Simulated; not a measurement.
A 10-atom cell of Bi4SeSO4 built on the oxychalcogenide structure (relaxed group C2/m) was put through the program (plane waves). The start is a rough guess from atomic radii.

Structure:
```
CELL_PARAMETERS angstrom
6.29472 -1.90587 0.00000
6.29472 1.90587 0.00000
-2.30818 0.00000 7.26565
ATOMIC_POSITIONS crystal
Bi 0.35273 0.35273 0.17637
Bi 0.64727 0.64727 0.32363
S 0.00000 0.00000 0.00000
O 0.75000 0.75000 0.12500
O 0.25000 0.25000 0.37500
Bi 0.35273 0.35273 0.67637
Bi 0.64727 0.64727 0.82363
Se 0.00000 0.00000 0.50000
O 0.75000 0.75000 0.62500
O 0.25000 0.25000 0.87500
```

Output, abridged:
```
Functional definition: PBE
Crystal: 10 atoms, lattice volume = 174.331 Å³
Basis set: ecut = 420 eV, 3425 PW (Γ)
Bands: 64, of which v1, the nominal top of the filled ones, is band 53 counted from 1 (52 counted from 0)
Symmetry: 4 space group operations
Space group: C2/m (ITA 12)
k-points: 47 of 144
preconditioner: auto → Resta (q_TF=auto, 2.511 Å⁻¹)  ε∞=3.4  [insulator: Δε(μ)=0.748 eV  σ=0.020 eV  ℏωp=27.6 eV]
SCF 1 converged in 6 iterations: F = -58229.724040 eV  dr2 = 1.15e-8
relax step 1: F+E_penalty+E_count = -58229.72404042 eV  max|allowed force component| = 1.376e0 eV/Å  Δτ_max = 0.0000 Å  P = +6.230 GPa  Ω = 174.331 Å³
SCF 2 converged in 6 iterations: F = -58229.744065 eV  dr2 = 3.16e-7
relax step 2: F+E_penalty+E_count = -58229.74406542 eV  max|allowed force component| = 1.367e0 eV/Å  Δτ_max = 0.1321 Å  P = -2.254 GPa  Ω = 179.193 Å³
SCF 3 converged in 6 iterations: F = -58229.935824 eV  dr2 = 2.10e-7
relax step 3: F+E_penalty+E_count = -58229.93582382 eV  max|allowed force component| = 8.963e-2 eV/Å  Δτ_max = 0.0750 Å  P = -1.058 GPa  Ω = 182.077 Å³
SCF 4 converged in 6 iterations: F = -58229.945012 eV  dr2 = 1.22e-8
relax step 4: F+E_penalty+E_count = -58229.94501196 eV  max|allowed force component| = 6.117e-2 eV/Å  Δτ_max = 0.0213 Å  P = -0.091 GPa  Ω = 180.111 Å³
SCF 5 converged in 6 iterations: F = -58229.947686 eV  dr2 = 1.14e-9
relax step 5: F+E_penalty+E_count = -58229.94768647 eV  max|allowed force component| = 2.928e-2 eV/Å  Δτ_max = 0.0091 Å  P = -0.078 GPa  Ω = 180.111 Å³
SCF 6 converged in 6 iterations: F = -58229.948102 eV  dr2 = 9.78e-11
relax step 6: F+E_penalty+E_count = -58229.94810152 eV  max|allowed force component| = 1.733e-2 eV/Å  Δτ_max = 0.0048 Å  P = -0.040 GPa  Ω = 180.035 Å³
SCF 7 converged in 6 iterations: F = -58229.948483 eV  dr2 = 7.70e-10
relax step 7: F+E_penalty+E_count = -58229.94848324 eV  max|allowed force component| = 4.328e-3 eV/Å  Δτ_max = 0.0081 Å  P = +0.000 GPa  Ω = 179.959 Å³
SCF 8 converged in 6 iterations: F = -58229.961488 eV  dr2 = 3.22e-11
relax step 8: F+E_penalty+E_count = -58229.96148766 eV  max|allowed force component| = 4.296e-3 eV/Å  Δτ_max = 0.0000 Å  P = +0.097 GPa  Ω = 179.959 Å³  (SCF on a basis re-selected at this cell)
SCF 9 converged in 6 iterations: F = -58229.961218 eV  dr2 = 1.23e-10
relax step 9: F+E_penalty+E_count = -58229.96121812 eV  max|allowed force component| = 1.294e-3 eV/Å  Δτ_max = 0.0026 Å  P = +0.007 GPa  Ω = 180.143 Å³
SCF 10 converged in 8 iterations: F = -58229.961621 eV  dr2 = 2.22e-15
relax step 10: F+E_penalty+E_count = -58229.96162116 eV  max|allowed force component| = 1.308e-3 eV/Å  Δτ_max = 0.0000 Å  P = +0.008 GPa  Ω = 180.143 Å³  (SCF on a basis re-selected at this cell)
SCF converged after 8 iterations
Free energy (F): -58229.961621 eV
Fermi energy:    10.982884 eV
--- Per-component energies (eV) ---
  E_band       = -604.791491
  E_kinetic    = 2131.012860
  E_local      = -9488.259526
  E_nonlocal   = 1881.860180
  E_hartree    = 3545.394842
  E_xc         = -1106.685707
  E_vxc        = -1145.122865
  E_paw        = -45796.273465
  E_vpaw       = -1075.079341
  E_ewald      = -9393.636474
  E_disp       = -3.381847
--- Forces (eV/Å), atoms counted from 1 ---
  atom   1  Bi    -0.00016      0.00000    -0.00131
  atom   2  Bi    -0.00061      0.00000    -0.00055
  atom   3  S       0.00000      0.00000      0.00000
  atom   4  O       0.00059      0.00000    -0.00017
  atom   5  O       0.00003      0.00000      0.00057
  atom   6  Bi      0.00061      0.00000      0.00055
  atom   7  Bi      0.00016      0.00000      0.00131
  atom   8  Se      0.00000      0.00000      0.00000
  atom   9  O     -0.00003      0.00000    -0.00057
  atom  10  O     -0.00059      0.00000      0.00017
--- Stress (GPa, compression-positive) ---
        0.002739       0.000000       0.001417
        0.000000       0.010565       0.000000
        0.001417       0.000000       0.010706
  P = ⅓ Tr σ = 0.0080 GPa (0.080 kbar)
--- Relaxed structure (8 steps of the walk, 8 accepted, 2 SCFs on fresh bases) ---
  F+E_penalty+E_count = -58229.96162116 eV   max|allowed force component| = 1.308e-3 eV/Å
  cell:  # Å, volume = 180.1427 Å³
    - [6.327815, -1.931651, 0.000987]
    - [6.327815, 1.931651, 0.000987]
    - [-2.319179, 0.000000, 7.368566]
  atoms:
    - { symbol: Bi, position: [0.357861, 0.357861, 0.174521] }
    - { symbol: Bi, position: [0.645265, 0.645265, 0.321416] }
    - { symbol: S, position: [0.000000, 0.000000, 0.000000] }
    - { symbol: O, position: [0.751361, 0.751361, 0.124570] }
    - { symbol: O, position: [0.251347, 0.251347, 0.374782] }
    - { symbol: Bi, position: [0.354735, 0.354735, 0.678584] }
    - { symbol: Bi, position: [0.642139, 0.642139, 0.825479] }
    - { symbol: Se, position: [0.000000, 0.000000, 0.500000] }
    - { symbol: O, position: [0.748653, 0.748653, 0.625218] }
    - { symbol: O, position: [0.248639, 0.248639, 0.875430] }
```

Task: Which of these blocks stood in the input: relax, gw, phonons, dielectric, magnetization (spin_orbit)?

Result: relax. The relax steps with a changing cell volume need the relax block with cell.

Task: Which k mesh was typed?

Result: 6×6×4, Γ-centred. This is one of several that fit.

Task: How were the bands filled?

Result: With smearing of width σ = 0.02 eV (Fermi-Dirac in this run).

Command: `dft run input.yaml --threads 2 --pin off --max-ram 18432MiB --backend cpu --events-out ev --progress --plain --runs-dir out`. Wall time 88 s on 2 threads of AMD EPYC 7R13 Processor (Zen 3) (shared host), load about 1.2 per core; peak host memory 0.94 GiB.

Note: simulated data, non-magnetic, for a generated structure that need not be the stable one.
